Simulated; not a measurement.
# GdSn3 (AuCu3 type): the equilibrium volume

At what volume is GdSn3 (AuCu3 type) free of pressure?

Program: an electronic-structure code. Level of theory: DFT PBE, scalar-relativistic, plane waves, PAW. These are calculated values, not measurements.

1 further run of the same task is left out (it didn't finish).

### 1 The system as given

Symmetry: Pm-3m, No. 221, cubic system. The conventional cell has a = 4.686 Å, b = 4.686 Å, c = 4.686 Å, α = 90.00°, β = 90.00°, γ = 90.00°. Gd (site symmetry m-3m) is surrounded by 12 Sn at 3.31 Å. Sn (site symmetry 4/mmm) has 4 Gd at 3.31 Å and 8 Sn at 3.31 Å as nearest neighbours.

Structure file:

```
Gd Sn
1.0
     4.68552    0.00000    0.00000
     0.00000    4.68552    0.00000
     0.00000    0.00000    4.68552
Gd Sn
1 3
Direct
  0.00000 0.00000 0.00000
  0.00000 0.50000 0.50000
  0.50000 0.50000 0.00000
  0.50000 0.00000 0.50000
```

Starting moments: Gd 7.00 μB.

### 2 At the starting volume

File input.yaml:

```yaml
crystal:
  lattice:
    - [4.6855156315, 0.0, 0.0]
    - [0.0, 4.6855156315, 0.0]
    - [0.0, 0.0, 4.6855156315]
  atoms:
    - { symbol: Gd, position: [0.0, 0.0, 0.0], spin: 7.0 }
    - { symbol: Sn, position: [0.0, 0.5, 0.5] }
    - { symbol: Sn, position: [0.5, 0.5, 0.0] }
    - { symbol: Sn, position: [0.5, 0.0, 0.5] }
basis:
  ecutwfc: 420
  ecutrho_ratio: 4
kpoints:
  mp_grid: { grid: [8, 8, 8] }
hamiltonian:
  xc: pbe
scf:
  occupations: { method: gaussian, width: 0.05 }
output:
  forces: true
  stress: true
  eigenvalues: true
  populations: true
magnetization:
  spin_polarized: true
```

Launch:

```console
$ dft run input.yaml --threads 2 --pin off --max-ram 2662MiB --backend cpu --events-out ev --progress --plain --runs-dir out
```

What it wrote, shortened:

```text
Warning: RAYON_NUM_THREADS=2 ignored (pool sized by the plan → 2); use --threads N
Gd: projections on atomic orbitals take those of the free atom [Kr 4d10] 4f7 5s2 5p6 5d1 6s2, of charge +0.00 (hamiltonian.pseudopotentials.projection_atoms); the dataset's partial waves leave at most 2.5e-4 of an orbital's norm unspanned inside its sphere
[...]
Pseudopotentials: kind: paw
Pseudopotential: Gd, paw, valence charge 18, recommended cutoff 420 eV (normal), Gd.paw
Pseudopotential: Sn, paw, valence charge 14, recommended cutoff 420 eV (normal), Sn.paw
Functional definition: PBE
[...]
Crystal: 4 atoms, lattice volume = 102.866 Å³
Basis set: ecut = 420 eV, 2007 PW (Γ), exchange–correlation on 64×64×64 points (8 copies of the dense FFT grid, shifted against one another)
Bands: 41, of which v1, the nominal top of the filled ones, is band 30 counted from 1 (29 counted from 0)
Symmetry: 48 space group operations
Space group: Pm-3m (ITA 221), of the structure as read, at distance tolerance 4.7e-5 Å
Magnetic group: BNS 221.92 (UNI 1594), of the structure as read, at distance tolerance 4.7e-5 Å
k-points: 35 of 512
[...]
Starting moments: Σ|m| = 7 μB on 1 of 4 sites
[...]
SCF iter   1: F=—  HF=-27407.855913 eV  |F-HF|=—  |Δ(HF+E_count)|=         —  Δρ=2.09e-2 (↑2.09e-2 ↓1.78e-2)  dr2=4.42e0  dr2_m=2.95e-2  M=6.740 μB ∫|m|=6.968 μB  β_m=0.30  ethr=3.10e-3  ⟨swp⟩=7.8  Hψ=11777  notcnv=0  defer=1
[...]
spin=Collinear: Kerker preconditioning applied to the charge; magnetization (m = ρ↑ − ρ↓) channel mixes plain (no charge-response kernel on spin).
[...]
SCF iter  11: F=-27406.762083 eV  HF=-27406.762083 eV  |F-HF|=7.79e-8  |Δ(HF+E_count)|=   4.10e-9  Δρ=7.85e-6 (↑9.15e-7 ↓7.85e-6)  dr2=7.93e-8  dr2_m=1.44e-8  M=6.808 μB ∫|m|=7.043 μB  ethr=4.36e-11  ⟨swp⟩=8.9  Hψ=12267  notcnv=0
[...]
SCF converged after 11 iterations
Magnetization: 6.8083 μB (33.4041 up, 26.5959 down)
Absolute magnetization: 7.0435 μB (∫|ρ↑−ρ↓|, with the PAW one-centre terms)
Spin contamination: 0.1319 ħ² per cell (⟨S²⟩ above its minimum at these occupations)
Per-site moments (μB) at R_I (Å): [(6.877657133085588, 1.3666784490105528), (-0.027410611472239894, 1.3666784490105528), (-0.0274106114722384, 1.3666784490105528), (-0.027410611472239537, 1.3666784490105528)]
Free energy (F): -27406.762083 eV
[...]
E sigma→0 (E₀):  -27406.760325 eV
Entropy (-TS):   -0.003517 eV (-0.879 meV/atom)
Fermi energy:    13.017219 eV
[...]
--- Forces (eV/Å), atoms counted from 1 ---
  atom   1  Gd    -0.00000000     0.00000000     0.00000000
  atom   2  Sn     0.00000000     0.00000000     0.00000000
  atom   3  Sn     0.00000000    -0.00000000    -0.00000000
  atom   4  Sn    -0.00000000    -0.00000000     0.00000000
[...]
--- Stress (GPa, compression-positive) ---
        1.763072      -0.000000       0.000000
        0.000000       1.763072       0.000000
        0.000000       0.000000       1.763072
  P = ⅓ Tr σ = 1.7631 GPa (17.631 kbar)
--- Band table (eV; the first three rows and the last of 70) ---
[...]
--- Löwdin populations: 4 sites ---
  site symbol       q [e]    m [muB]
     0     Gd     17.8903     6.9562
     1     Sn     13.9949    -0.0465
     2     Sn     13.9949    -0.0465
     3     Sn     13.9949    -0.0465
  spilling = 0.002082 (of n_electrons = 60.000000)
```

Wall time 12 s (2 threads of Arm Neoverse V2, shared host); peak memory 0.55 GiB.

In short: volume 25.717 Å³/atom, pressure 1.76 GPa, no gap, moments in the atoms' spheres Gd 6.88 μB.

### 3 Volume 26.019 Å³/atom

input.yaml: that of step 2 with these lines changed.

```diff
@@ -2,7 +2,7 @@
   lattice:
-    - [4.6855156315, 0.0, 0.0]
-    - [0.0, 4.6855156315, 0.0]
-    - [0.0, 0.0, 4.6855156315]
+    - [4.7038017306, 0.0, 0.0]
+    - [0.0, 4.7038017306, 0.0]
+    - [0.0, 0.0, 4.7038017306]
   atoms:
-    - { symbol: Gd, position: [0.0, 0.0, 0.0], spin: 7.0 }
+    - { symbol: Gd, position: [0.0, 0.0, 0.0], spin: 7.57 }
     - { symbol: Sn, position: [0.0, 0.5, 0.5] }
```

Launch:

```console
$ dft run input.yaml --threads 2 --pin off --max-ram 2662MiB --backend cpu --events-out ev --progress --plain --runs-dir out
```

What it wrote:

```text
Warning: RAYON_NUM_THREADS=2 ignored (pool sized by the plan → 2); use --threads N
Gd: projections on atomic orbitals take those of the free atom [Kr 4d10] 4f7 5s2 5p6 5d1 6s2, of charge +0.00 (hamiltonian.pseudopotentials.projection_atoms); the dataset's partial waves leave at most 2.5e-4 of an orbital's norm unspanned inside its sphere
Engine: dft, aarch64-unknown-linux-gnu
[... 4 set-up lines as earlier in the session ...]
  parameter kappa = 0.804
  parameter beta = 0.06672455060314922
  exchange = pbe_x(kappa = kappa, mu = beta*pi^2/3)
  correlation = pbe_c(beta = beta)
Crystal: 4 atoms, lattice volume = 104.075 Å³
Basis set: ecut = 420 eV, 2007 PW (Γ), exchange–correlation on 64×64×64 points (8 copies of the dense FFT grid, shifted against one another)
Bands: 41, of which v1, the nominal top of the filled ones, is band 30 counted from 1 (29 counted from 0)
[... 2 set-up lines as earlier in the session ...]
Magnetic group: BNS 221.92 (UNI 1594), of the structure as read, at distance tolerance 4.7e-5 Å
k-points: 35 of 512
Non-local potential: Gd, projectors of the file, l = 0: 3, l = 1: 2, l = 2: 2, l = 3: 3
Non-local potential: Sn, projectors of the file, l = 0: 2, l = 1: 2, l = 2: 2, l = 3: 2
PAW form: soft (Blöchl's): semilocal exchange-correlation on the pseudo side does not see the compensation charge
PAW one-centre angular grid: Gd, 590 points (default); XC on 64 Gauss nodes
PAW one-centre angular grid: Sn, 590 points (default); XC on 64 Gauss nodes
Initial density: superposition of atomic densities (chi_scale 0.1, normalization cell, long waves kept (reshape's long-wave potential 0.00 eV rms))
Starting moments: Σ|m| = 7.57 μB on 1 of 4 sites
Initial wavefunctions: pseudopotential atomic-orbital guess
Functional: x = pbe(κ = 0.804, μ = 0.2195149727645171), c = pbe(β = 0.06672455060314922)
SCF iter   1: F=—  HF=-27407.827759 eV  |F-HF|=—  |Δ(HF+E_count)|=         —  Δρ=2.00e-2 (↑2.00e-2 ↓1.87e-2)  dr2=4.38e0  dr2_m=3.45e-2  M=6.809 μB ∫|m|=7.026 μB  β_m=0.30  ethr=3.10e-3  ⟨swp⟩=7.8  Hψ=11846  notcnv=0  defer=1
Mixer restart at iter 1: flushing history
preconditioner: auto → Kerker (q_TF=auto, 2.489 Å⁻¹)  [metal: Δε(μ)=0.009 eV  Ē_g=16.083 eV  σ=0.050 eV  W_gap=0.10  n_scr=26 (ndim 8)  ℏωp=27.7 eV  f_vac=0.000  D(μ)=5.30/eV (n_scr^D=56)]
spin=Collinear: Kerker preconditioning applied to the charge; magnetization (m = ρ↑ − ρ↓) channel mixes plain (no charge-response kernel on spin).
SCF iter   2: F=—  HF=-27407.220941 eV  |F-HF|=—  |Δ(HF+E_count)|=   6.07e-1  Δρ=1.39e-2 (↑1.25e-2 ↓1.39e-2)  dr2=2.00e0  dr2_m=2.10e-2  M=6.737 μB ∫|m|=6.995 μB  β_m=0.49  ethr=3.10e-3  ⟨swp⟩=2.9  Hψ=4583  notcnv=0  defer=216
SCF iter   3: F=—  HF=-27406.785641 eV  |F-HF|=—  |Δ(HF+E_count)|=   4.35e-1  Δρ=5.98e-3 (↑5.64e-3 ↓5.98e-3)  dr2=3.02e-1  dr2_m=1.04e-2  M=6.622 μB ∫|m|=6.977 μB  β_m=0.51  ethr=3.10e-3  ⟨swp⟩=3.1  Hψ=4932  notcnv=0  defer=213
SCF iter   4: F=—  HF=-27406.716579 eV  |F-HF|=—  |Δ(HF+E_count)|=   6.91e-2  Δρ=4.43e-3 (↑1.52e-3 ↓4.43e-3)  dr2=2.93e-2  dr2_m=5.31e-3  M=6.641 μB ∫|m|=6.988 μB  β_m=0.75  ethr=5.03e-4  ⟨swp⟩=3.0  Hψ=4184  notcnv=0  defer=217
SCF iter   5: F=—  HF=-27406.758126 eV  |F-HF|=—  |Δ(HF+E_count)|=   4.15e-2  Δρ=3.65e-3 (↑8.13e-4 ↓3.65e-3)  dr2=2.08e-2  dr2_m=3.67e-3  M=6.740 μB ∫|m|=7.012 μB  β_m=0.88  ethr=4.89e-5  ⟨swp⟩=2.4  Hψ=5991  notcnv=0  defer=218
SCF iter   6: F=—  HF=-27406.770039 eV  |F-HF|=—  |Δ(HF+E_count)|=   1.19e-2  Δρ=8.53e-4 (↑4.55e-4 ↓8.53e-4)  dr2=1.45e-3  dr2_m=1.19e-4  M=6.847 μB ∫|m|=7.056 μB  β_m=0.93  ethr=3.46e-5  ⟨swp⟩=2.9  Hψ=5796  notcnv=0  defer=218
SCF iter   7: F=—  HF=-27406.772562 eV  |F-HF|=—  |Δ(HF+E_count)|=   2.52e-3  Δρ=1.22e-4 (↑1.22e-4 ↓1.06e-4)  dr2=3.90e-5  dr2_m=1.22e-6  M=6.823 μB ∫|m|=7.047 μB  β_m=0.96  ethr=2.41e-6  ⟨swp⟩=2.0  Hψ=5636  notcnv=0  defer=216
SCF iter   8: F=—  HF=-27406.772640 eV  |F-HF|=—  |Δ(HF+E_count)|=   7.77e-5  Δρ=3.48e-5 (↑3.48e-5 ↓2.98e-5)  dr2=6.62e-6  dr2_m=1.55e-7  M=6.817 μB ∫|m|=7.044 μB  β_m=0.98  ethr=6.51e-8  ⟨swp⟩=2.0  Hψ=4974  notcnv=0  defer=216
SCF iter   9: F=—  HF=-27406.772657 eV  |F-HF|=—  |Δ(HF+E_count)|=   1.76e-5  Δρ=9.42e-6 (↑9.42e-6 ↓7.50e-6)  dr2=3.16e-7  dr2_m=1.78e-8  M=6.817 μB ∫|m|=7.044 μB  β_m=0.99  ethr=1.10e-8  ⟨swp⟩=2.0  Hψ=4182  notcnv=0  defer=216
SCF iter  10: F=—  HF=-27406.772657 eV  |F-HF|=—  |Δ(HF+E_count)|=   1.05e-7  Δρ=2.51e-6 (↑1.40e-6 ↓2.51e-6)  dr2=9.73e-9  dr2_m=2.46e-9  M=6.817 μB ∫|m|=7.044 μB  β_m=1.00  ethr=5.27e-10  ⟨swp⟩=2.1  Hψ=3813  notcnv=0  defer=216
SCF iter  11: F=-27406.772657 eV  HF=-27406.772657 eV  |F-HF|=2.14e-8  |Δ(HF+E_count)|=   3.18e-8  Δρ=4.09e-6 (↑5.27e-7 ↓4.09e-6)  dr2=2.25e-8  dr2_m=3.88e-9  M=6.816 μB ∫|m|=7.044 μB  ethr=1.62e-11  ⟨swp⟩=8.9  Hψ=12792  notcnv=0
SCF 1 converged in 11 iterations: F = -27406.772657 eV  dr2 = 2.25e-8
SCF converged after 11 iterations
Magnetization: 6.8165 μB (33.4082 up, 26.5918 down)
Absolute magnetization: 7.0447 μB (∫|ρ↑−ρ↓|, with the PAW one-centre terms)
Spin contamination: 0.1285 ħ² per cell (⟨S²⟩ above its minimum at these occupations)
Per-site moments (μB) at R_I (Å): [(6.8812808957307725, 1.3720121666890148), (-0.026616592637759333, 1.3720121666890148), (-0.02661659263775553, 1.3720121666890148), (-0.02661659263775947, 1.3720121666890148)]
Free energy (F): -27406.772657 eV
Harris-Foulkes:  -27406.772657 eV  (|F-HF|=2.14e-8)
Internal energy: -27406.769127 eV  (E = F + TS)
E sigma→0 (E₀):  -27406.770892 eV
Entropy (-TS):   -0.003530 eV (-0.882 meV/atom)
Fermi energy:    12.825354 eV
--- Per-component energies (eV) ---
  E_band       = -187.329227
  E_kinetic    = 961.987498
  E_local      = -4301.236967  (includes V_loc(G=0)·N_el)
  E_nonlocal   = 197.849401
  E_hartree    = 2334.488054
  E_xc         = -1381.359902
  E_vxc        = -541.828308  (∫ρ·V_xc dr)
  E_paw        = -18861.090083  (= ΣΔE_a)
  E_vpaw       = -1173.068791  (= ΣTr[D̂ρ^β])
  E_aug_tail   = -0.000001  (compensation charges beyond the density's cutoff)
  E_ewald      = -6357.407126
  E_smearing   = -0.003530  (= −TS)
  E_closure    = 0.000000  (closes the sum)
  Σ components = -27406.772657   (vs F -27406.772657, Δ=0.00e0)
--- Forces (eV/Å), atoms counted from 1 ---
  atom   1  Gd    -0.00000000     0.00000000     0.00000000
  atom   2  Sn     0.00000000     0.00000000    -0.00000000
  atom   3  Sn     0.00000000    -0.00000000    -0.00000000
  atom   4  Sn     0.00000000    -0.00000000     0.00000000
  max |Σ_I F_I| component: 2.06e-28 eV/Å
--- Stress (GPa, compression-positive) ---
        1.044250      -0.000000       0.000000
       -0.000000       1.044250      -0.000000
        0.000000      -0.000000       1.044250
  P = ⅓ Tr σ = 1.0443 GPa (10.443 kbar)
--- Band table (eV; the first three rows and the last of 70) ---
  k-point 0 ↑: bands = ["-32.4245", "-9.9196", "-9.9196", "-9.9196", "-8.7641", "-8.7641", "-8.7641", "-8.7640", "-8.6377", "-8.6377", "-8.5995", "-8.5995", "-8.5984", "-8.5984", "-8.5984", "-8.5017", "-8.5017", "-8.5017", "-8.4832", "2.0564", "7.5623", "7.5623", "8.2628", "8.2628", "8.2628", "8.2939", "8.2939", "8.2939", "8.3111", "9.9560", "9.9560", "9.9560", "14.0926", "14.0926", "14.0926", "14.2151", "14.7785", "14.7785", "14.8257", "14.8257", "14.8257"]
  k-point 1 ↑: bands = ["-32.4244", "-9.9288", "-9.9238", "-9.9238", "-8.7628", "-8.7558", "-8.7538", "-8.7538", "-8.6358", "-8.6324", "-8.6035", "-8.5996", "-8.5993", "-8.5936", "-8.5936", "-8.5117", "-8.5117", "-8.5017", "-8.4879", "2.1732", "7.0144", "7.6184", "8.2681", "8.2681", "8.2825", "8.2961", "8.2961", "8.3108", "8.3204", "9.9786", "9.9786", "10.3646", "13.3526", "13.5326", "13.5326", "14.1133", "14.5739", "14.9414", "15.6049", "15.6049", "16.3548"]
  k-point 2 ↑: bands = ["-32.4242", "-9.9508", "-9.9339", "-9.9339", "-8.7595", "-8.7340", "-8.7250", "-8.7250", "-8.6316", "-8.6183", "-8.6152", "-8.6028", "-8.5983", "-8.5824", "-8.5824", "-8.5398", "-8.5398", "-8.5017", "-8.5010", "2.5162", "5.9898", "7.7508", "8.2796", "8.2796", "8.2900", "8.3029", "8.3029", "8.3102", "8.4227", "10.0258", "10.0258", "11.1460", "12.1041", "13.0021", "13.0021", "14.1650", "14.8702", "15.6898", "16.1968", "16.1968", "16.3089"]
  k-point 34 ↓: bands = ["-29.3981", "-8.7129", "-8.7129", "-8.7129", "-8.6782", "-8.6782", "-8.6782", "-8.6769", "-8.6152", "-8.6152", "-8.6152", "-8.5799", "-8.5799", "-8.5057", "-8.5057", "-8.5057", "-7.7690", "-7.7690", "-7.7690", "5.6103", "5.6103", "5.6103", "7.8547", "9.4819", "9.4819", "9.4819", "13.3163", "13.3163", "13.3163", "13.3886", "13.3886", "13.3886", "13.4646", "14.0403", "16.1665", "16.1665", "17.0348", "17.0348", "17.0348", "18.8299", "18.8299"]
--- Löwdin populations: 4 sites ---
  site symbol       q [e]    m [muB]
     0     Gd     17.8708     6.9607
     1     Sn     14.0018    -0.0454
     2     Sn     14.0018    -0.0454
     3     Sn     14.0018    -0.0454
  spilling = 0.002063 (of n_electrons = 60.000000)
```

It took 12 s on 2 threads of Arm Neoverse V2, shared host; peak memory 0.55 GiB.

Read off: volume 26.019 Å³/atom, pressure 1.04 GPa, no gap, moments in the atoms' spheres Gd 6.88 μB.

(Continued in part 2 of 2.)
